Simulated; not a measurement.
Ga started on an Al site and an Al vacancy, 5.72 Å apart at the start in spinel ZnAl2O4, 55 atoms, charge 0

These are results of an electronic-structure code, DFT, PBEsol, PAW, plane waves, not measurements.

Input file:

```yaml
crystal:
  lattice:
    - [8.090807, 0.000000, 0.000000]
    - [0.000000, 8.090807, 0.000000]
    - [0.000000, 0.000000, 8.090807]
  atoms:
    - { symbol: Zn, position: [0.880060, 0.373065, 0.375855] }
    - { symbol: Zn, position: [0.373506, 0.876273, 0.376884] }
    - { symbol: Zn, position: [0.372560, 0.377981, 0.872636] }
    - { symbol: Zn, position: [0.124915, 0.127842, 0.127660] }
    - { symbol: Zn, position: [0.880671, 0.876077, 0.876271] }
    - { symbol: Zn, position: [0.625954, 0.628994, 0.127431] }
    - { symbol: Zn, position: [0.626339, 0.120738, 0.627404] }
    - { symbol: Zn, position: [0.120240, 0.623264, 0.622141] }
    - { symbol: O, position: [0.509723, 0.019067, 0.230525], spin: 0.077 }
    - { symbol: O, position: [0.738052, 0.241057, 0.239627] }
    - { symbol: O, position: [0.513246, 0.235048, 0.013588], spin: 0.077 }
    - { symbol: O, position: [0.736205, 0.017501, 0.013003], spin: 0.077 }
    - { symbol: O, position: [0.014751, 0.514987, 0.231534] }
    - { symbol: O, position: [0.238360, 0.734978, 0.237582] }
    - { symbol: O, position: [0.014278, 0.735477, 0.013405] }
    - { symbol: O, position: [0.237982, 0.518075, 0.014470] }
    - { symbol: O, position: [0.014326, 0.012949, 0.735628] }
    - { symbol: O, position: [0.238797, 0.237851, 0.732139] }
    - { symbol: O, position: [0.014059, 0.237648, 0.518031] }
    - { symbol: O, position: [0.237979, 0.013536, 0.515701] }
    - { symbol: O, position: [0.263975, 0.264897, 0.266900] }
    - { symbol: O, position: [0.482869, 0.487438, 0.264188], spin: 0.077 }
    - { symbol: O, position: [0.491905, 0.264521, 0.487610], spin: 0.077 }
    - { symbol: O, position: [0.263263, 0.486607, 0.488419], spin: 0.077 }
    - { symbol: O, position: [0.519097, 0.512083, 0.734149], spin: 0.077 }
    - { symbol: O, position: [0.735842, 0.737450, 0.736550] }
    - { symbol: O, position: [0.517300, 0.733002, 0.511962], spin: 0.077 }
    - { symbol: O, position: [0.732415, 0.518248, 0.511113], spin: 0.077 }
    - { symbol: O, position: [0.766393, 0.766860, 0.270006] }
    - { symbol: O, position: [0.986537, 0.981361, 0.265262] }
    - { symbol: O, position: [0.989892, 0.760311, 0.486651] }
    - { symbol: O, position: [0.761650, 0.982171, 0.485775] }
    - { symbol: O, position: [0.759646, 0.263499, 0.759531] }
    - { symbol: O, position: [0.986565, 0.483681, 0.767029] }
    - { symbol: O, position: [0.987137, 0.259513, 0.983693] }
    - { symbol: O, position: [0.767341, 0.486162, 0.984821] }
    - { symbol: O, position: [0.265181, 0.768385, 0.760297] }
    - { symbol: O, position: [0.491139, 0.985027, 0.761229], spin: 0.077 }
    - { symbol: O, position: [0.482897, 0.767047, 0.986951], spin: 0.077 }
    - { symbol: O, position: [0.263265, 0.986157, 0.983982], spin: 0.077 }
    - { symbol: Al, position: [0.748102, 0.256079, 0.998881] }
    - { symbol: Al, position: [0.751543, 0.001152, 0.255202] }
    - { symbol: Al, position: [0.999171, 0.502299, 0.998900] }
    - { symbol: Al, position: [0.251501, 0.754025, 0.996457] }
    - { symbol: Al, position: [0.001516, 0.001401, 0.497513] }
    - { symbol: Al, position: [0.249980, 0.245326, 0.498386] }
    - { symbol: Al, position: [0.250653, 0.505624, 0.244415] }
    - { symbol: Al, position: [0.502246, 0.255975, 0.248009] }
    - { symbol: Al, position: [0.750214, 0.746880, 0.498561] }
    - { symbol: Al, position: [0.253178, 0.001240, 0.746463] }
    - { symbol: Al, position: [0.753131, 0.499040, 0.750024] }
    - { symbol: Al, position: [0.998008, 0.748878, 0.254908] }
    - { symbol: Al, position: [0.000258, 0.252329, 0.751049] }
    - { symbol: Al, position: [0.499355, 0.745574, 0.750017] }
    - { symbol: Ga, position: [0.502019, 0.500531, 0.500373], spin: 0.077 }
  symmetry: { detect: false }
kpoints:
  mp_grid: { grid: [1, 1, 1], shift: [0.25, 0.25, 0.25] }
hamiltonian:
  xc: pbesol
magnetization:
  spin_polarized: true
scf:
  occupations: { method: fermi_dirac, width: 0.01 }
relax:
  f_tol: 0.03
  max_steps: 80
  escape_saddle: false
  adjacent_minimum: "off"
output:
  forces: true
  eigenvalues: true
  populations: true
  write_density: true
  write_potential: true
  elf: true
  volumetric_format: npy
```

Started with:

```sh
dft run in.yaml --threads 8 --pin off --max-ram 13300MiB --runs-dir r --events-out ev --progress --plain
```

The program printed, less machine lines and repeats, with […] for rows cut from tables:

```
Pseudopotentials: kind: paw
Functional definition: PBEsol
  exchange = pbesol_x
  correlation = pbesol_c
Crystal: 55 atoms, lattice volume = 529.634 Å³
Basis set: ecut = 420 eV, 10395 PW (Γ), exchange–correlation on 120×120×120 points (8 copies of the dense FFT grid, shifted against one another)
Bands: 228, of which v1, the nominal top of the filled ones, is band 172 counted from 1 (171 counted from 0)
Symmetry: 1 space group operations
k-points: 1
Non-local potential: Zn, projectors of the file, l = 0: 2, l = 1: 2, l = 2: 3, l = 3: 1
Non-local potential: O, projectors of the file, l = 0: 2, l = 1: 2, l = 2: 1
Non-local potential: Al, projectors of the file, l = 0: 2, l = 1: 2, l = 2: 1
Non-local potential: Ga, projectors of the file, l = 0: 2, l = 1: 2, l = 2: 3, l = 3: 1
PAW form: soft (Blöchl's): semilocal exchange-correlation on the pseudo side does not see the compensation charge
PAW frozen core: Zn, regenerated for the run's functional, and the local potential with it (the file was generated under x = pbe(κ = 0.804, μ = 0.2195149727645171), c = pbe(β = 0.06672455060314922))
[…]
Initial density: superposition of atomic densities (chi_scale 0.1, normalization cell, long waves kept (reshape's long-wave potential 0.47 eV rms))
Starting moments: Σ|m| = 1.001 μB on 13 of 55 sites
Initial wavefunctions: pseudopotential atomic-orbital guess
Functional: x = pbesol(κ = 0.804, μ = 0.12345679012345678), c = pbesol(β = 0.046)
SCF iter   1: F=—  HF=-55351.678325 eV  |F-HF|=—  |Δ(HF+E_count)|=         —  Δρ=6.23e-2 (↑5.90e-2 ↓6.23e-2)  dr2=6.10e1  dr2_m=3.04e-1  M=0.987 μB ∫|m|=1.083 μB  β_m=0.30  ethr=3.10e-3  ⟨swp⟩=6.0  Hψ=1844  notcnv=0  defer=60
[…]
spin=Collinear: Resta preconditioning applied to the charge; magnetization (m = ρ↑ − ρ↓) channel mixes plain (no charge-response kernel on spin).
SCF iter   2: F=—  HF=-55340.208887 eV  |F-HF|=—  |Δ(HF+E_count)|=    1.15e1  Δρ=4.50e-2 (↑3.78e-2 ↓4.50e-2)  dr2=3.46e1  dr2_m=3.61e-1  M=1.000 μB ∫|m|=1.112 μB  β_m=0.30  ethr=3.10e-3  ⟨swp⟩=2.0  Hψ=828  notcnv=0  defer=94
[…]
Mixer restart at iter 12: flushing history
spin-set hold released at iteration 12 (site moments contracting): the magnetisation degrees of freedom join the quasi-Newton model from the next iteration; the mixer history was flushed
[…]
relax step   1: F+E_penalty+E_count = -55333.05096586 eV  Δ(F+E_penalty+E_count) = +0.000e0 eV  max|allowed force component| = 2.503e0 eV/Å  Δτ_max = 0.0000 Å  (27 SCF iters, dr2 threshold 2.25e-5 eV, accepted)
Initial density: handed on by an earlier stage of this run
Starting moments: Σ|m| = 1.001 μB on 13 of 55 sites; this step starts from the density that it was given
Initial wavefunctions: those handed on with the density
[…]
spin=Collinear: Resta preconditioning applied to the charge; magnetization (m = ρ↑ − ρ↓) channel mixes plain (no charge-response kernel on spin).
relax step   2: F+E_penalty+E_count = -55334.38383970 eV  Δ(F+E_penalty+E_count) = -1.333e0 eV  max|allowed force component| = 1.203e0 eV/Å  Δτ_max = 0.1230 Å  (14 SCF iters, dr2 threshold 1.00e-4 eV, accepted)
[…]
spin=Collinear: Kerker preconditioning applied to the charge; magnetization (m = ρ↑ − ρ↓) channel mixes plain (no charge-response kernel on spin).
preconditioner: auto → Resta (q_TF=auto, 2.538 Å⁻¹)  ε∞=4.6  [insulator: Δε(μ)=0.025 eV  Ē_g=15.805 eV  σ=0.010 eV  W_gap=0.56  n_scr=146 (ndim 8)  ℏωp=29.9 eV  f_vac=0.003  D(μ)=34.23/eV (n_scr^D=364)  ε∞_Penn≈4.6]
spin=Collinear: Resta preconditioning applied to the charge; magnetization (m = ρ↑ − ρ↓) channel mixes plain (no charge-response kernel on spin).
relax step   3: F+E_penalty+E_count = -55335.02860968 eV  Δ(F+E_penalty+E_count) = -6.448e-1 eV  max|allowed force component| = 1.067e-1 eV/Å  Δτ_max = 0.0834 Å  (14 SCF iters, dr2 threshold 9.05e-5 eV, accepted)
preconditioner: auto → Resta (q_TF=auto, 2.538 Å⁻¹)  ε∞=4.6  [insulator: Δε(μ)=0.025 eV  Ē_g=15.811 eV  σ=0.010 eV  W_gap=0.55  n_scr=146 (ndim 8)  ℏωp=29.9 eV  f_vac=0.003  D(μ)=35.21/eV (n_scr^D=364)  ε∞_Penn≈4.6]
spin=Collinear: Resta preconditioning applied to the charge; magnetization (m = ρ↑ − ρ↓) channel mixes plain (no charge-response kernel on spin).
preconditioner: auto → Kerker (q_TF=auto, 2.538 Å⁻¹)  [metal: Δε(μ)=0.017 eV  Ē_g=15.811 eV  σ=0.010 eV  W_gap=0.40  n_scr=146 (ndim 8)  ℏωp=29.9 eV  f_vac=0.003  D(μ)=42.31/eV (n_scr^D=460)]
spin=Collinear: Kerker preconditioning applied to the charge; magnetization (m = ρ↑ − ρ↓) channel mixes plain (no charge-response kernel on spin).
  greatest PAW one-centre occupation: 0.998 electrons in one spin orbital (limit 2), on the Ga atom at site 54 (counted from 0), in its partial waves of l = 2
relax step   4: F+E_penalty+E_count = -55335.03783617 eV  Δ(F+E_penalty+E_count) = -9.226e-3 eV  max|allowed force component| = 3.696e-2 eV/Å  Δτ_max = 0.0217 Å  (19 SCF iters, accepted)
[…]
preconditioner: auto → Resta (q_TF=auto, 2.538 Å⁻¹)  ε∞=4.6  [insulator: Δε(μ)=0.023 eV  Ē_g=15.809 eV  σ=0.010 eV  W_gap=0.51  n_scr=146 (ndim 8)  ℏωp=29.9 eV  f_vac=0.003  D(μ)=37.28/eV (n_scr^D=436)  ε∞_Penn≈4.6]
spin=Collinear: Resta preconditioning applied to the charge; magnetization (m = ρ↑ − ρ↓) channel mixes plain (no charge-response kernel on spin).
[…]
preconditioner: auto → Kerker (q_TF=auto, 2.538 Å⁻¹)  [metal: Δε(μ)=0.022 eV  Ē_g=15.809 eV  σ=0.010 eV  W_gap=0.49  n_scr=146 (ndim 8)  ℏωp=29.9 eV  f_vac=0.003  D(μ)=38.21/eV (n_scr^D=436)]
spin=Collinear: Kerker preconditioning applied to the charge; magnetization (m = ρ↑ − ρ↓) channel mixes plain (no charge-response kernel on spin).
[…]
SCF iter  15: F=-55335.038288 eV  HF=-55335.038288 eV  |F-HF|=7.59e-8  |Δ(HF+E_count)|=   1.22e-9  Δρ=2.98e-6 (↑7.74e-7 ↓2.98e-6)  dr2=9.54e-8  dr2_m=1.07e-8  M=3.000 μB ∫|m|=3.233 μB  β_m=0.36  ethr=2.92e-11  ⟨swp⟩=13.0  Hψ=2921  notcnv=0
SCF iter  16: F=-55335.038288 eV  HF=-55335.038288 eV  |F-HF|=1.79e-8  |Δ(HF+E_count)|=   4.37e-9  Δρ=1.01e-6 (↑4.96e-7 ↓1.01e-6)  dr2=2.25e-8  dr2_m=1.15e-9  M=3.000 μB ∫|m|=3.233 μB  ethr=2.78e-11  ⟨swp⟩=6.0  Hψ=2300  notcnv=0
SCF 5 converged in 16 iterations: F = -55335.038288 eV  dr2 = 2.25e-8
relax step   5: F+E_penalty+E_count = -55335.03828808 eV  Δ(F+E_penalty+E_count) = -4.519e-4 eV  max|allowed force component| = 9.082e-3 eV/Å  Δτ_max = 0.0040 Å  (16 SCF iters, accepted)
SCF converged after 16 iterations
Magnetization: 3.0000 μB (173.0000 up, 170.0000 down)
Absolute magnetization: 3.2413 μB (∫|ρ↑−ρ↓|, with the PAW one-centre terms)
Spin contamination: 0.0066 ħ² per cell (⟨S²⟩ above its minimum at these occupations)
Per-site moments (μB) at R_I (Å): [(0.003912610580030931, 0.7923360964054094), (0.0376267920964216, 0.7802830114067589), (0.03746325095223226, 0.7802792241446381), (0.0439692525288912, 0.7807943916665249), (0.04400801443940538, 0.7808799478611542), (0.03754011668031535, 0.7802731467160946), (0.037582618149078664, 0.780276191934861), (0.003912699649206677, 0.792407960276765), (0.28779441864776156,
Free energy (F): -55335.038288 eV
Harris-Foulkes:  -55335.038288 eV  (|F-HF|=1.79e-8)
Internal energy: -55335.026614 eV  (E = F + TS)
E sigma→0 (E₀):  -55335.032451 eV
Entropy (-TS):   -0.011674 eV (-0.212 meV/atom)
Fermi energy:    7.354134 eV
--- Per-component energies (eV) ---
  E_band       = 368.665418
  E_kinetic    = 7204.698164
  E_local      = -27076.897322  (includes V_loc(G=0)·N_el)
  E_nonlocal   = 7071.369531
  E_hartree    = 10965.693695
  E_xc         = -4064.799910
  E_vxc        = -3917.408126  (∫ρ·V_xc dr)
  E_paw        = -27565.410848  (= ΣΔE_a)
  E_vpaw       = -4844.559701  (= ΣTr[D̂ρ^β])
  E_aug_tail   = 0.076813  (compensation charges beyond the density's cutoff)
  E_ewald      = -21878.395714
  E_core_change = 8.638977  (= ΣΔE_core)
  E_smearing   = -0.011674  (= −TS)
  E_closure    = -0.000000  (closes the sum)
  Σ components = -55335.038288   (vs F -55335.038288, Δ=0.00e0)
--- Forces (eV/Å), atoms counted from 1 ---
  atom   1  Zn     0.00399798    -0.00225983    -0.00178513
  atom   2  Zn     0.00124241     0.00070433     0.00011022
  atom   3  Zn    -0.00148973    -0.00279916     0.00087938
  atom   4  Zn    -0.00097900     0.00053884     0.00266535
  atom   5  Zn     0.00116680    -0.00021576     0.00021974
  atom   6  Zn     0.00404488     0.00508986     0.00089910
  atom   7  Zn     0.00177539    -0.00197094     0.00266885
  atom   8  Zn    -0.00200041     0.00315123     0.00229264
  atom   9  O      0.00268337    -0.00443477    -0.00035932
  atom  10  O     -0.00020561     0.00204112    -0.00072810
  atom  11  O      0.00236103    -0.00103555    -0.00320975
  atom  12  O      0.00179663    -0.00221465    -0.00317069
  atom  13  O      0.00205307     0.00066100    -0.00101492
  atom  14  O     -0.00033578    -0.00295542    -0.00257835
  atom  15  O      0.00002932     0.00099093    -0.00050927
  atom  16  O      0.00023749    -0.00169646    -0.00024939
  atom  17  O      0.00034828     0.00014951     0.00226092
  atom  18  O      0.00071743     0.00093340     0.00161127
  atom  19  O      0.00051886     0.00139653     0.00062744
  atom  20  O     -0.00267683     0.00026315     0.00135134
  atom  21  O     -0.00128355     0.00132201    -0.00111756
  atom  22  O     -0.00095486    -0.00305355     0.00362588
  atom  23  O     -0.00302750     0.00752227    -0.00191137
  atom  24  O     -0.00151869    -0.00045312    -0.00012878
  atom  25  O      0.00041924     0.00128641    -0.00690578
  atom  26  O      0.00189245    -0.00004106     0.00069430
  atom  27  O      0.00081319    -0.00459707     0.00279680
  atom  28  O      0.00187611     0.00165040     0.00084074
  atom  29  O      0.00096630    -0.00150539     0.00054824
  atom  30  O      0.00136644     0.00004082    -0.00229098
  atom  31  O     -0.00049037    -0.00060311    -0.00101239
  atom  32  O      0.00273426    -0.00021210     0.00076957
  atom  33  O     -0.00035846     0.00235936     0.00336776
  atom  34  O     -0.00045262    -0.00005392     0.00157925
  atom  35  O      0.00172211     0.00098504    -0.00053033
  atom  36  O     -0.00158815     0.00011768     0.00197885
  atom  37  O      0.00094845    -0.00096752     0.00156174
  atom  38  O     -0.00533141     0.00454958    -0.00003804
  atom  39  O     -0.00467844    -0.00132856     0.00047909
  atom  40  O     -0.00078688     0.00131083     0.00138570
  atom  41  Al    -0.00300600     0.00218113     0.00074064
  atom  42  Al    -0.00908038    -0.00083089     0.00199436
  atom  43  Al     0.00086544    -0.00033122    -0.00150862
  atom  44  Al     0.00360906    -0.00255205    -0.00015339
  atom  45  Al     0.00074141     0.00046831     0.00164953
  atom  46  Al    -0.00001151    -0.00044086     0.00066158
  atom  47  Al    -0.00270012     0.00095610     0.00211175
  atom  48  Al    -0.00064086     0.00153369    -0.00136212
  atom  49  Al    -0.00099261     0.00072580    -0.00302327
  atom  50  Al     0.00497059    -0.00152248    -0.00722629
  atom  51  Al     0.00302538    -0.00184141    -0.00096082
  atom  52  Al     0.00014521    -0.00145227    -0.00038833
  atom  53  Al    -0.00276035     0.00016592    -0.00225339
  atom  54  Al    -0.00026141    -0.00182610     0.00151885
  atom  55  Ga    -0.00138333     0.00012854     0.00051950
  max |Σ_I F_I| component: 7.37e-5 eV/Å
--- Band table (eV) ---
  k-point 0 ↑: bands = ["-11.7485", "-11.4265", "-11.4153", "-11.1113", "-10.9196", "-10.9141", "-10.7158", "-10.4320", "-10.1802", "-10.1619", "-10.0096", "-9.9915", "-9.9789", "-9.9148", "-9.8875", "-9.8598", "-9.8588", "-9.8396", "-9.8093", "-9.7509", "-9.6759", "-9.6420", "-9.6131", "-9.6020", "-9.5403", "-9.5167", "-9.5068", "-9.4731", "-9.4541", "-9.4390", "-9.3186", "-9.2993", "-5.3579", "- …
  k-point 0 ↓: bands = ["-11.6869", "-11.3815", "-11.3741", "-10.9633", "-10.8624", "-10.8609", "-10.5609", "-10.2686", "-10.0794", "-10.0599", "-9.9548", "-9.9260", "-9.9147", "-9.8216", "-9.8108", "-9.7837", "-9.7561", "-9.7118", "-9.6902", "-9.6207", "-9.5666", "-9.5558", "-9.5548", "-9.5108", "-9.4824", "-9.4467", "-9.1731", "-9.1494", "-9.1388", "-9.1027", "-9.0843", "-9.0763", "-5.3552", "-5 …
--- Relaxed structure (5 steps of the walk, 5 accepted, 0 SCFs on fresh bases) ---
  F+E_penalty+E_count = -55335.03828808 eV   max|allowed force component| = 9.082e-3 eV/Å
  atoms:
    - { symbol: Zn, position: [0.8767421455948841, 0.375696498013516, 0.3748749554581722] }
    - { symbol: Zn, position: [0.37505974695633726, 0.8764197804003327, 0.3697089824618924] }
    - { symbol: Zn, position: [0.3750649738108345, 0.370623172917554, 0.8755679909178223] }
    - { symbol: Zn, position: [0.12868496608304358, 0.12419856721911078, 0.1233294259537544] }
    - { symbol: Zn, position: [0.8726454835547905, 0.8770161839607946, 0.8761630350738169] }
    - { symbol: Zn, position: [0.6262509735623315, 0.6305667335157935, 0.12393484931282543] }
    - { symbol: Zn, position: [0.6262785889974607, 0.12480228520061393, 0.6297480241198151] }
    - { symbol: Zn, position: [0.12459677408449932, 0.6254770537829761, 0.624652043923336] }
    - { symbol: O, position: [0.521134929409959, 0.018514234884821307, 0.25511580833274655] }
    - { symbol: O, position: [0.7384187293274167, 0.2392658067646011, 0.23843663382134905] }
    - { symbol: O, position: [0.5210975115326343, 0.25599180642809266, 0.017673605216036038] }
    - { symbol: O, position: [0.7587507541342607, 0.021521073149194627, 0.020698087127903324] }
    - { symbol: O, position: [0.014129695897159749, 0.5148540341758705, 0.23546119738723462] }
    - { symbol: O, position: [0.23634944859504523, 0.7355713564476967, 0.23559337811219444] }
    - { symbol: O, position: [0.012514634649900803, 0.7358344779846137, 0.01397131073295174] }
    - { symbol: O, position: [0.234402307983088, 0.5123926397442354, 0.012532415935655645] }
    - { symbol: O, position: [0.0125312196133852, 0.014796368964314867, 0.7349779002189946] }
    - { symbol: O, position: [0.23637124694680897, 0.23640917897708746, 0.7347041582868677] }
    - { symbol: O, position: [0.014148640183906512, 0.2362678947901318, 0.5140103718115078] }
    - { symbol: O, position: [0.23444652049043097, 0.013365319439071148, 0.5115154161554035] }
    - { symbol: O, position: [0.2634365102939854, 0.2629412067368307, 0.26211282079683845] }
    - { symbol: O, position: [0.48456288120131896, 0.48589612440707053, 0.25712869621006473] }
    - { symbol: O, position: [0.48458444764417913, 0.2579321808197552, 0.48503560693090403] }
    - { symbol: O, position: [0.2568031676837243, 0.48360287225856846, 0.482771438307249] }
    - { symbol: O, position: [0.5167854537525218, 0.515339503936119, 0.7424316299966606] }
    - { symbol: O, position: [0.7379183386595349, 0.7382495334994816, 0.7373960167807853] }
    - { symbol: O, position: [0.5167835553332925, 0.7432528315685728, 0.5144538846186056] }
    - { symbol: O, position: [0.7445474064594336, 0.5175731940993467, 0.5167492918671963] }
    - { symbol: O, position: [0.7649752997593389, 0.7647913439599796, 0.26480101676789186] }
    - { symbol: O, position: [0.98882911941461, 0.9864058664727853, 0.2645544576870849] }
    - { symbol: O, position: [0.9872067801539006, 0.7649146102234723, 0.48551719579977104] }
    - { symbol: O, position: [0.7669274019518679, 0.9878303352637974, 0.48799744325187] }
    - { symbol: O, position: [0.7649944537442515, 0.2656334339071202, 0.7639120198010685] }
    - { symbol: O, position: [0.9872104322583977, 0.4863336986784341, 0.7640657931931102] }
    - { symbol: O, position: [0.9887947709512807, 0.26535962418967707, 0.9855609937072485] }
    - { symbol: O, position: [0.7669456663534895, 0.48884095554793455, 0.9869684321266345] }
    - { symbol: O, position: [0.2629375639566075, 0.7619436224646945, 0.7610743386957668] }
    - { symbol: O, position: [0.48027825037370653, 0.9826957952783578, 0.7444174607350412] }
    - { symbol: O, position: [0.48026214630833763, 0.7453029212145135, 0.9818719197481277] }
    - { symbol: O, position: [0.24259133186011003, 0.9796872647117867, 0.9788514633928918] }
    - { symbol: Al, position: [0.7497680281113583, 0.2504055785767376, 1.0016636207029648] }
    - { symbol: Al, position: [0.7498562994531275, 0.002537093139128625, 0.24958265794384926] }
    - { symbol: Al, position: [1.0006577683979292, 0.5006103465561653, 0.9997768237318613] }
    - { symbol: Al, position: [0.25155239594007167, 0.7508109610533661, 0.9978354461888536] }
    - { symbol: Al, position: [0.000686114091751518, 0.0005925249129250144, 0.4997606688172564] }
    - { symbol: Al, position: [0.24900227970413435, 0.24841515694374233, 0.4983064112399788] }
    - { symbol: Al, position: [0.24901182376159295, 0.4991582389330053, 0.24757230698756855] }
    - { symbol: Al, position: [0.5012352818836338, 0.24690376562376523, 0.24607062401292748] }
    - { symbol: Al, position: [0.752354730054174, 0.7527731219216524, 0.5012082654940793] }
    - { symbol: Al, position: [0.2515651314882464, -0.0013061795974674902, 0.7499929643020099] }
    - { symbol: Al, position: [0.7523350028012605, 0.5020444270253926, 0.751938260192949] }
    - { symbol: Al, position: [1.000660936009866, 0.7504500265225723, 0.2499246730408614] }
    - { symbol: Al, position: [0.0006952833840308359, 0.2507537835515654, 0.7496139909131097] }
    - { symbol: Al, position: [0.5001281064989905, 0.7543173635903855, 0.7534378543372848] }
    - { symbol: Ga, position: [0.5006835488977637, 0.5006034052483403, 0.4997649213193524] }
--- Löwdin populations: 55 sites ---
  site symbol       q [e]    m [muB]
     0     Zn     10.4842     0.0027
     1     Zn     10.4605     0.0287
[…]
    53     Al      1.8056    -0.0142
    54     Ga     12.0893    -0.0016
  spilling = 0.007901 (of n_electrons = 343.000000)
```

Total energies depend on the potentials used, so only differences within one code and one set of settings carry meaning.

One k point and one spin start were run, so the state needn't be the lowest, and an added charge can sit in a band of the host.

Time: 65 s of wall time on 8 threads of a Neoverse-V2 processor, on a host shared with other runs; peak host memory 1.7 GiB.
